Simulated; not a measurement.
Computed with DFT PBE, scalar-relativistic, plane waves, PAW. Settings: cutoff 420 eV, Γ-centred meshes spaced at most about 0.3 Å⁻¹, and about 0.25 Å⁻¹ or finer for metals (2π included), Gaussian smearing. No spin polarisation.

These are static total energies at zero pressure.

Two forms of In₂Te₂O were relaxed alike.

A.

```xyz
10
Lattice="3.9475 0.0000 0.0000 0.0000 3.9475 0.0000 0.0000 0.0000 17.0609" Properties=species:S:1:pos:R:3 pbc="T T T"
In    1.9737    0.0000   11.3608
In    0.0000    1.9737   16.0122
In    1.9737    0.0000    1.0487
In    0.0000    1.9737    5.7001
Te    1.9737    0.0000   14.1999
Te    0.0000    1.9737   10.2926
Te    0.0000    1.9737    2.8610
Te    1.9737    0.0000    6.7683
O     1.9737    1.9737    0.0000
O     0.0000    0.0000    0.0000
```

B.

```xyz
5
Lattice="-2.2391 6.1975 3.0406 2.2391 -6.1975 3.0406 2.2391 6.1975 -3.0406" Properties=species:S:1:pos:R:3 pbc="T T T"
In    0.0000    7.9798    0.2372
In    0.0000    4.4152    0.2372
Te    0.0000    1.8551    1.4469
Te    2.2391    4.3424   -1.5937
O     0.0000    6.1975    1.1927
```

**Question.** Which is lower in energy, and by how much?

**Answer.** B is lower, by 51 meV/atom. A has space group P4/nmm (No. 129), 26.6 Å³/atom and no gap on its mesh; B has space group Imm2 (No. 44), 33.8 Å³/atom and a gap of 1.14 eV. Counting O or Te atoms around In (for each partner element, those within 1.25 times its shortest distance or 1.15 times the sum of covalent radii, where it is the nearest in units of that sum or under 1.3; a plus sign parts groups by distance over the sum of covalent radii; a slash parts the counts of unlike sites), A has In 5/8+1 and B has In 4. Both come from invented guesses. The lowest form computed isn't among them: it has space group P-3m1 (No. 164), 35.8 Å³/atom and lies 13 meV/atom below the best shown.

No dispersion correction is applied, so the spacing and binding between layers, chains or molecules are poorly described (P4/nmm), and this can change margins and order among such cells. Spin–orbit coupling, which can matter for Te, is left out. Kohn–Sham gaps at this level usually fall short of measured ones. The missing spin–orbit coupling can work the other way here. Cells relaxed within their symmetry can be saddle points. Some types were kept out of the candidates beforehand, so the set may lack a known form.
